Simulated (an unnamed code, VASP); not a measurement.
# TiTe in VASP and in the unnamed code

Contents of INCAR:

```
SYSTEM = TiTe
PREC     = Accurate       ! precision mode
ENCUT    = 600            ! plane-wave cutoff, eV
EDIFF    = 1E-7           ! SCF threshold, eV
ISMEAR   = -1             ! smearing method
SIGMA    = 0.05           ! smearing width, eV
LREAL    = .False.        ! projectors in reciprocal space
LASPH    = .True.         ! aspherical terms in the spheres
NELM     = 80             ! most SCF steps
ALGO     = Fast           ! electronic algorithm
ISIF     = 3              ! what is computed and relaxed
LWAVE    = .False.        ! write WAVECAR
LCHARG   = .False.        ! write CHGCAR
MAGMOM   = 0 0 0 0 0 0    ! initial moments
LORBIT   = 11             ! projections on sites
LSORBIT  = .True.         ! spin-orbit coupling
GGA_COMPAT= .False.      
LMAXMIX  = 4              ! l up to which the mixer works
GGA      = PE             ! functional
IBRION   = 2              ! ionic algorithm
NSW      = 40             ! ionic steps
EDIFFG   = -0.02          ! ionic threshold
```

KPOINTS

```
Automatic mesh
0
Gamma
  6 6 6
  0 0 0
```

File POSCAR:

```
TiTe
1.0
    0.0000000000      3.0500668100      3.0500668100
    3.0500668100      0.0000000000      3.0500668100
    3.0500668100      3.0500668100      0.0000000000
Ti Te
1 1
Direct
    0.5000000000      0.5000000000      0.5000000000
    0.0000000000      0.0000000000      0.0000000000
```

File input.yaml:

```yaml
crystal:
  lattice:
    - [0.0, 3.05006681, 3.05006681]
    - [3.05006681, 0.0, 3.05006681]
    - [3.05006681, 3.05006681, 0.0]
  atoms:
    - { symbol: Ti, position: [0.5, 0.5, 0.5] }
    - { symbol: Te, position: [0.0, 0.0, 0.0] }
hamiltonian:
  xc: pbe
  pseudopotentials: { kind: paw_fr }
magnetization:
  noncollinear: true
  spin_orbit: true
kpoints:
  mp_grid: { grid: [6, 6, 6] }
scf:
  occupations: { method: fermi_dirac, width: 0.05 }
output:
  forces: true
  stress: true
  eigenvalues: true
  write_density: true
  write_potential: true
  elf: true
  volumetric_format: npy
relax:
  f_tol: 0.01
  max_steps: 40
  cell: { stress_tol: 0.05 }
```

The cell comes from a database or a generator and needn't be the stable form of this composition.

Alike in both runs: task relaxation of cell and atoms; functional PBE; k mesh 6 × 6 × 6; occupations fermi-dirac, width 0.05 eV; spin-orbit coupling, no magnetisation.

```csv
,VASP,unnamed code
version,VASP 6.6.1,unnamed code
potentials or method,"VASP PAW PBE potentials, release 64 (Ti_sv, Te)",unnamed-code PAW
plane-wave cutoff (eV),600,420
valence electrons in the cell,18,28
```

VASP gave:

- gap on the k mesh at the Fermi level, each at its own relaxed structure (eV): none
- relaxed volume (Å³/atom): 22.60
- relaxed cell length with the largest relative difference (Å): 3.999
- energy change over the relaxation (meV/atom): -235

**Question.** Estimate the unnamed code's values.

**Answer.** gap on the k mesh at the Fermi level, each at its own relaxed structure (eV): none; relaxed volume (Å³/atom): 22.60; relaxed cell length with the largest relative difference (Å): 3.998; energy change over the relaxation (meV/atom): -237.

A gap of «none» marks a metal or a gap that the smearing closes. The two sets of potentials don't hold the same shells in valence.

Caveats: the volume moved by over 15 %; the plane-wave basis is chosen anew once the cell has moved, so the energies of steps on either side of that aren't comparable (unnamed code).

How long it took:

|  | VASP | unnamed code |
| --- | --- | --- |
| wall time | not given | 22 s |
| run on | 1 core | 2 threads |
| processor | Intel Xeon 6975P-C (Granite Rapids) | Arm Neoverse V2 |
| launch command | `mpirun -np 1 vasp_ncl > vasp.out` | `dft run input.yaml --threads 2 --pin off --max-ram 5632MiB --backend cpu --events-out ev --progress --plain --runs-dir out` |

Each time is that of a single run on a shared host, so it is rough. The unnamed code's time covers its whole relaxation, of 6 steps. The unnamed code was a development build.
